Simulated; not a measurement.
## An added B started as a split pair with a B atom in zincblende BN, 65 atoms, charge +3

All numbers come from an electronic-structure code (PAW, plane waves, no spin–orbit coupling) at the single k point (¼, ¼, ¼) without its symmetry partners. The atoms were relaxed with PBEsol in a fixed cell; other functionals are single points on those atoms unless said otherwise. The valence top and gap of the host come from its small cell on a dense mesh, with the band extrema sought between the mesh points, lined up by the mean potential, PBEsol gap 4.30 eV, HSE06 gap 5.80 eV, r²SCAN gap 5.01 eV. The charge correction uses an assumed dielectric constant of 7.1.

Relaxed structure:

```
B N
1.0
     7.21159    0.00000    0.00000
     0.00000    7.21159    0.00000
     0.00000    0.00000    7.21159
B N
33 32
Cartesian
  7.2076 7.2106 0.0034
  7.2101 0.0015 3.6179
  7.2074 3.6046 0.0018
  7.2104 3.6075 3.6249
  3.6016 7.2103 0.0019
  3.6046 0.0017 3.6249
  3.6024 3.6054 7.1849
  3.0308 3.0338 3.3232
  1.7735 1.7765 7.1967
  1.6974 1.7002 3.6124
  1.8053 5.4021 7.2070
  1.7901 5.4236 3.6614
  5.3991 1.8083 7.2070
  5.4205 1.7931 3.6615
  5.4292 5.4323 7.2005
  5.5129 5.5159 3.6176
  1.7789 7.1897 1.7949
  1.7962 7.1991 5.4315
  1.7340 3.5375 1.7178
  1.7633 3.6077 5.4407
  5.4237 0.0195 1.7973
  5.4104 0.0156 5.4328
  5.4618 3.6667 1.7268
  5.4457 3.6062 5.4437
  7.1868 1.7818 1.7949
  7.1962 1.7992 5.4314
  0.0166 5.4267 1.7973
  0.0126 5.4134 5.4328
  3.5347 1.7370 1.7179
  3.6047 1.7663 5.4407
  3.6635 5.4645 1.7270
  3.6032 5.4486 5.4437
  4.1820 4.1848 3.3355
  0.8913 0.8943 0.9097
  0.8719 0.8748 4.5325
  0.9124 4.5071 0.9139
  0.9015 4.5053 4.5191
  4.5042 0.9153 0.9139
  4.5023 0.9045 4.5191
  4.5149 4.5178 0.8831
  4.5996 4.6025 4.5865
  2.6916 2.6945 0.8826
  2.6138 2.6170 4.5771
  2.7053 6.2996 0.9146
  2.7104 6.3150 4.5205
  6.2967 2.7083 0.9147
  6.3120 2.7134 4.5205
  6.3169 6.3198 0.9119
  6.3414 6.3443 4.5370
  2.6903 0.8890 2.7052
  2.6994 0.8873 6.3295
  2.7593 4.4638 2.7836
  2.7108 4.5036 6.3044
  6.2966 0.9168 2.7193
  6.3033 0.9108 6.3280
  6.3246 4.5242 2.7093
  6.3275 4.5150 6.3305
  0.8861 2.6932 2.7053
  0.8843 2.7024 6.3295
  0.9139 6.2995 2.7193
  0.9078 6.3063 6.3281
  4.4607 2.7621 2.7839
  4.5007 2.7138 6.3045
  4.5212 6.3275 2.7093
  4.5120 6.3304 6.3306
```

Chemical potentials μ are those of reference phases of the elements at zero temperature by the same functional (the usual solids, diamond for C, grey Sn, and the molecules H2, N2, O2, F2, Cl2, Br2 and S8).

```tsv
functional	E(defect) − E(host) − Σ nμ + q·E_VBM (eV)	monopole (eV)	alignment (eV)	formation energy at E_F = VBM (eV)	moment (μB)	wall time, shared host
PBEsol	3.88	3.59	-0.33	7.14	0 (no spin)	16 s on NVIDIA GB300 (relaxation)
HSE06	1.96	3.59	-0.28	5.27	0 (no spin)	15 s on NVIDIA GB300
r²SCAN	3.89	3.59	-0.31	7.17	0 (no spin)	4.8 s on NVIDIA GB300
```

Task: How does the monopole term follow by hand for this cubic cell?

Result: q²·α·e²/(4πε₀)/(2εL) with the Madelung constant α = 2.837 and e²/4πε₀ = 14.40 eV·Å: 9 × 2.837 × 14.40 / (2 × 7.1 × 7.212) = 3.59 eV.

HSE06 one-electron levels near the gap (the ten most localised at most), from the host's valence top, not corrected for the charge's images:

| level (eV) | spin | filling | atoms sharing it | element of the atom with most weight |
| --- | --- | --- | --- | --- |
| -0.20 | both | 2.00 | 46.9 | spread |
| -0.17 | both | 2.00 | 47.3 | spread |
| 3.88 | both | 0.00 | 8.8 | B |
| 5.12 | both | 0.00 | 12.6 | B |

r²SCAN one-electron levels near the gap (the ten most localised at most), from the host's valence top, not corrected for the charge's images:

```tsv
level (eV)	spin	filling	atoms sharing it	element of the atom with most weight
-0.17	both	2.00	46.6	spread
-0.13	both	2.00	47.0	spread
3.06	both	0.00	9.0	B
4.25	both	0.00	12.6	B
```

All elements are taken at their own reference at once; growth conditions shift these energies, within the limits that competing phases set.

One k point and a cell of this size can leave errors of several tenths of an eV in such numbers.
